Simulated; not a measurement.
# ScIn on several prototypes: a ranking of structure types by relaxed energy

Computed with the program's Python interface.

The script, `prototypes_scin.py`:
```python
# -*- coding: utf-8 -*-
"""ScIn on common prototypes, each relaxed."""

import warnings

import dft
import numpy as np
import spglib

params = {
    "xc": "PBEsol",
    "n_empty": 2,
    "beta": 0.4,
    "k_spacing": 0.39,
    "smearing": "cold",
    "width_ev": 0.1,
}


def zincblende(A, B, a):
    return (
        dft.Lattice.fcc(a)
        .space_group(216)
        .atom(A, [0, 0, 0])
        .atom(B, [0.25, 0.25, 0.25])
        .primitive()
    )


def cuau(a_site, b_site, a):
    return (
        dft.Lattice.from_parameters(a, a, 1.35 * a, alpha=90, beta=90, gamma=90)
        .space_group(123)
        .atom(a_site, [0, 0, 0])
        .atom(b_site, [0.5, 0.5, 0.5])
    )


def nias(A, B, a):
    return (
        dft.Lattice.from_parameters(a, a, 1.6 * a, alpha=90, beta=90, gamma=120)
        .space_group(194)
        .atom(A, [0, 0, 0])
        .atom(B, [1 / 3, 2 / 3, 0.25])
    )


def run_phase(name, crystal, relax=True):
    calc = crystal.calculation()
    calc = calc.functional(params["xc"])
    calc = calc.basis(47 * dft.Ry)
    calc = calc.scf(extra_bands=params["n_empty"], lower_state_search="light")
    calc = calc.mixing("msr1", ndim=8, beta=params["beta"]).accuracy("medium")
    calc = calc.kpoints(spacing=params["k_spacing"])
    calc = calc.occupations(params["smearing"], width=params["width_ev"]).stress()
    calc = calc.band_table()
    if relax:
        calc = calc.relax(force_tolerance=0.03, max_steps=60, cell=True)
    return calc.run(threads=1, backend="cpu")

def bulk_modulus(name, outcome, step=0.02):
    # B = -V dP/dV from the pressures of two uniformly scaled cells, atoms held at their fractions
    pressure = []
    for factor in (1 - step, 1.0, 1 + step):
        cell = dft.Crystal(lattice=dft.Lattice.of(outcome.lattice.cell_ang * factor ** (1 / 3)))
        for site in outcome.report["lattice"]["sites"]:
            cell = cell.atom(site["symbol"], site["position_frac"])
        pressure.append(np.trace(run_phase(name, cell, relax=False).report["stress_gpa"]) / 3)
    slope, bend = (pressure[0] - pressure[2]) / (2 * step), abs(pressure[0] + pressure[2] - 2 * pressure[1])
    # a jump of mesh or basis between the cells shows as a kink: no modulus then
    return float(slope) if bend < 12 * step**2 * abs(slope) + 0.15 and abs(pressure[1]) < 1.5 else float("nan")

def relaxed_twice(name, crystal):
    # the second pass draws mesh and plane waves anew for the relaxed cell
    first = run_phase(name, crystal)
    again = dft.Crystal(lattice=dft.Lattice.of(first.lattice.cell_ang))
    for site in first.report["lattice"]["sites"]:
        again = again.atom(site["symbol"], site["position_frac"])
    return run_phase(name, again)


def space_group(outcome):
    sites = outcome.report["lattice"]["sites"]
    kinds = sorted({site["symbol"] for site in sites})
    cell = (outcome.lattice.cell_ang, [site["position_frac"] for site in sites], [kinds.index(site["symbol"]) for site in sites])
    return spglib.get_spacegroup(cell, symprec=0.01)


def volume_per_atom(outcome):
    return abs(np.linalg.det(outcome.lattice.cell_ang)) / len(outcome.lattice.sites)


def main():
    # a is a first guess in angstrom
    warnings.simplefilter("ignore", dft.DeckWarning)

    phases = {}
    phases["zincblende"] = zincblende("Sc", "In", 6.02)
    phases["CuAu"] = cuau("Sc", "In", 3.21)
    phases["NiAs"] = nias("Sc", "In", 3.98)

    done = {}
    for name, crystal in phases.items():
        try:
            done[name] = relaxed_twice(name, crystal)
        except dft.NonConvergedError as error:
            print(name, "did not converge:", str(error)[:120])

    energy = {name: o.report["energy_sigma0_ev"] / len(o.lattice.sites) for name, o in done.items()}
    lowest = min(energy.values())
    rows = [(name, len(o.lattice.sites), 1000 * (energy[name] - lowest), space_group(o), volume_per_atom(o), bulk_modulus(name, o)) for name, o in done.items()]
    rows.sort(key=lambda row: row[2])
    print("     phase       atoms  dE (meV/atom)  space group  V (A^3/atom)     B (GPa)")
    for row in rows:
        print(f"{str(row[0]):>10}  {row[1]:10d}  {row[2]:13.1f}  {str(row[3]):>11}  {row[4]:12.3f}  {row[5]:10.0f}")


if __name__ == "__main__":
    main()
```

Output of `python prototypes_scin.py`:
```text
     phase       atoms  dE (meV/atom)  space group  V (A^3/atom)     B (GPa)
      CuAu           2            0.0  P4/mmm (123)        21.520          76
      NiAs           4          191.2  P6_3/mmc (194)        23.281          69
zincblende           2         1351.2  F-43m (216)        35.101          30
```

Notes:
- These settings explore the input space; cutoff and mesh may be short of convergence.
- No spin polarisation was allowed.
- For the metals among these phases the mesh is modest: differences between phases can be off by up to 40 meV an atom.
- Pressure is positive in compression.
- The cells are built on prototypes, so most aren't the phase found in nature. Rows bear the name of their start, and a relaxation keeps or raises the symmetry. Differences under about 40 meV an atom lie within the error of mesh and functional.
- It ran for 3.7 min on 1 thread of Arm Neoverse N1, on a shared host, peak memory 0.53 GiB.
